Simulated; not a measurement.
Theory: DFT PBE, scalar-relativistic, plane waves, PAW. The screen uses 420 eV, coarse Γ-centred meshes (up to 0.6 Å⁻¹ on the start cell), Gaussian smearing of 0.2 eV, tolerances of 0.08 eV/Å and 0.8 GPa and 16 steps at most, with the symmetry of each start kept. No spin polarisation. Energies are free energies per atom, good to about 0.1 eV/atom between metallic cells, end volumes are rough, and groups of ends are read at 0.1 Å.

The elements of Si₂BiTe₅ can share one set of fixed sites in P6/mmm (No. 191) in more than one way. Two unrelaxed cells with guessed sizes:

First order: Si on 2d; Bi on 1a; Te on 2c and 3f.

```cif
data_structure
_symmetry_space_group_name_H-M 'P6/mmm'
_symmetry_Int_Tables_number 191
_cell_length_a 7.7452
_cell_length_b 7.7452
_cell_length_c 5.1163
_cell_angle_alpha 90.000
_cell_angle_beta 90.000
_cell_angle_gamma 120.000
_cell_volume 265.80
loop_
_atom_site_label
_atom_site_type_symbol
_atom_site_symmetry_multiplicity
_atom_site_Wyckoff_symbol
_atom_site_fract_x
_atom_site_fract_y
_atom_site_fract_z
_atom_site_occupancy
Si1 Si 2 d 0.33333 0.66667 0.50000 1
Bi1 Bi 1 a 0.00000 0.00000 0.00000 1
Te1 Te 2 c 0.33333 0.66667 0.00000 1
Te2 Te 3 f 0.50000 0.00000 0.00000 1
```

Second order: Si on 2c; Bi on 1a; Te on 3f and 2d.

```cif
data_structure
_symmetry_space_group_name_H-M 'P6/mmm'
_symmetry_Int_Tables_number 191
_cell_length_a 6.6495
_cell_length_b 6.6495
_cell_length_c 6.9753
_cell_angle_alpha 90.000
_cell_angle_beta 90.000
_cell_angle_gamma 120.000
_cell_volume 267.10
loop_
_atom_site_label
_atom_site_type_symbol
_atom_site_symmetry_multiplicity
_atom_site_Wyckoff_symbol
_atom_site_fract_x
_atom_site_fract_y
_atom_site_fract_z
_atom_site_occupancy
Si1 Si 2 c 0.33333 0.66667 0.00000 1
Bi1 Bi 1 a 0.00000 0.00000 0.00000 1
Te1 Te 3 f 0.50000 0.00000 0.00000 1
Te2 Te 2 d 0.33333 0.66667 0.50000 1
```

**Question.** Which choice of sites is favoured after relaxing, and by what margin per atom?

**Answer.** The second ends lower, by about 0.43 eV/atom. Both keep their space group. The first ends at 59.3 Å³/atom with a = 10.043 Å, c = 5.432 Å. Si is surrounded by 2 Te at 2.72 Å; Bi is surrounded by 6 Te at 5.02 Å, 2 Bi at 5.43 Å and 6 Te at 5.80 Å (long contacts); Te on a site of symmetry -6m2 is surrounded by 2 Si at 2.72 Å, 3 Te at 2.90 Å, 2 Te at 5.43 Å, 3 Bi at 5.80 Å and 3 Te at 5.80 Å; Te on a site of symmetry mmm has 2 Te at 2.90 Å, 4 Si at 3.97 Å, 4 Te at 5.02 Å and 2 Bi at 5.02 Å. The second ends at 46.4 Å³/atom with a = 8.914 Å, c = 5.398 Å. Si is surrounded by 5 Te at 2.57–2.70 Å; around Bi lie 6 Te at 4.46 Å (long contacts); Te on a site of symmetry mmm has 2 Si at 2.57 Å, 4 Te at 3.73 Å, 2 Bi at 4.46 Å and 4 Te at 4.46 Å; Te on a site of symmetry -6m2 has 2 Si at 2.70 Å. The lowest end of the whole screen lies 0.73 eV/atom under the better of the two.

Spin–orbit coupling, which can matter for Bi and Te, is left out. Both are trial structures, held by their symmetry.

Timing: of two of the runs behind this (PBE cell relaxation; inputs of 8 atoms), the shorter took 3.5 min of wall time and the longer 3.7 min, on one thread of Intel Xeon at 2.5 GHz (Skylake/Cascade Lake). Launch command: `dft run input.yaml --threads 1 --pin off --max-ram 2560MiB --backend cpu --events-out ev --progress --plain --runs-dir out`. The hosts were shared, and the program was a development build.
